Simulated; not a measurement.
Ta2Rh: convergence with n extra bands

Ta2Rh:

```
Ta Rh
1.0
     4.03333    0.00000    0.00000
     0.00000    4.03333    0.00000
     0.00000    0.00000    2.65698
Ta Rh
2 1
Direct
  0.00000 0.50000 0.50000
  0.50000 0.00000 0.50000
  0.00000 0.00000 0.00000
```

The cell was built by a generator and needn't be a form met in nature.

| Property | Result |
| --- | --- |
| Program | unnamed code |
| Task | convergence study |
| Functional | PBEsol |
| Potentials or basis | JTH PAW |
| Cutoff | 2100 eV (not typed: the program's choice for these potentials) |
| k mesh | 6 × 6 × 8 |
| Occupations | cold, width 0.1 eV |
| Spin | no spin polarisation |

These are the settings of the first run; the series varies n extra bands, with any setting tied to it.

Hardware: 2 threads of Arm Neoverse V1, with other jobs on the host.

```tsv
n extra bands	energy less the tightest run, at zero smearing (meV/atom)	SCF cycles	CPU time (s)	peak memory (GiB)
1	0.00	9	33	0.78
2	0.00	8	34	0.8
4	0.00	8	29	0.82
8	0.00	9	33	0.87
16	0.00	9	40	0.97
32	0.00	9	53	1.2
```

Against the tightest run, the energy stays within 1 meV/atom from 1 on. The tightest run that finished is the yardstick and may itself not be fully converged.

 Spin-orbit coupling is left out, which matters for the levels of Ta.
